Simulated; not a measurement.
## Structure search: one ZrH candidate

The calculation used an electronic-structure code, DFT PBE, scalar-relativistic, plane waves, PAW. Cutoff 420 eV, Gaussian smearing, Γ-centred meshes. Cell and atoms relax first on a coarse mesh, the cell is then made exact in the group found at 0.06 to 0.08 Å, and last on a converged mesh; the steps can't lower the symmetry of their start. No spin polarisation.

A trial structure of ZrH was built thus: random cell by space group and Wyckoff sites (R-3m, No. 166). Lengths were set from tabulated atomic sizes, so they are only a guess.

```cif
data_structure
_symmetry_space_group_name_H-M 'R-3m:H'
_symmetry_Int_Tables_number 166
_cell_length_a 3.6275
_cell_length_b 3.6275
_cell_length_c 12.8970
_cell_angle_alpha 90.000
_cell_angle_beta 90.000
_cell_angle_gamma 120.000
_cell_volume 146.98
loop_
_atom_site_label
_atom_site_type_symbol
_atom_site_symmetry_multiplicity
_atom_site_Wyckoff_symbol
_atom_site_fract_x
_atom_site_fract_y
_atom_site_fract_z
_atom_site_occupancy
Zr1 Zr 6 c 0.66667 0.33333 0.08769 1
H1 H 3 a 0.00000 0.00000 0.00000 1
H2 H 3 b 0.33333 0.66667 0.16667 1
```

Formation energies are uncorrected and refer to the elements' standard structures at the same level (H₂ as a molecule).

**Question.** Describe the relaxed structure.

**Answer.** The symmetry goes from R-3m (No. 166) to Fm-3m (No. 225), and the primitive cell from 4 to 2 atoms. The end has the rock salt type. The volume per atom shrinks by 0.8 %, from 12.2 to 12.1 Å³. The shortest distance goes from 2.33 Å (Zr–H) to 2.30 Å (Zr–H). The end is written in a standard setting, so origin, axes and order of atoms can differ from the start's. Conventional cell: a = 4.597 Å. Around Zr lie 6 H at 2.30 Å; H is surrounded by 6 Zr at 2.30 Å.

```cif
data_structure
_symmetry_space_group_name_H-M 'Fm-3m'
_symmetry_Int_Tables_number 225
_cell_length_a 4.5973
_cell_length_b 4.5973
_cell_length_c 4.5973
_cell_angle_alpha 90.000
_cell_angle_beta 90.000
_cell_angle_gamma 90.000
_cell_volume 97.16
loop_
_atom_site_label
_atom_site_type_symbol
_atom_site_symmetry_multiplicity
_atom_site_Wyckoff_symbol
_atom_site_fract_x
_atom_site_fract_y
_atom_site_fract_z
_atom_site_occupancy
Zr1 Zr 4 b 0.50000 0.00000 0.00000 1
H1 H 4 a 0.00000 0.00000 0.00000 1
```

**Question.** Give its energy and gap.

**Answer.** The formation energy is −0.32 eV/atom. The gap on the 16×16×16 mesh of the 2-atom cell is 0 eV (a metal).

The last run used Gaussian smearing of 0.10 eV. With hydrogen, zero-point motion can shift formation energies by some tens of meV/atom. Symmetry constrained the relaxation, so the result can be a saddle point. Another cell of the same search, in Cccm, lies 112 meV/atom lower, so this cell isn't the stable form at this level.

Wall times, where recorded: PBE single point (2 atoms), 2.1 s; PBE cell relaxation (3 runs, 2 to 4 atoms), 11 to 52 s each. They ran on one thread of Intel Xeon Platinum 8259CL (Skylake/Cascade Lake). Launch command: `dft run input.yaml --threads 1 --pin off --max-ram 2560MiB --backend cpu --events-out ev --progress --plain --runs-dir out`. This isn't a like-for-like benchmark. The hosts were shared, so the times are rough. The program was a development build.
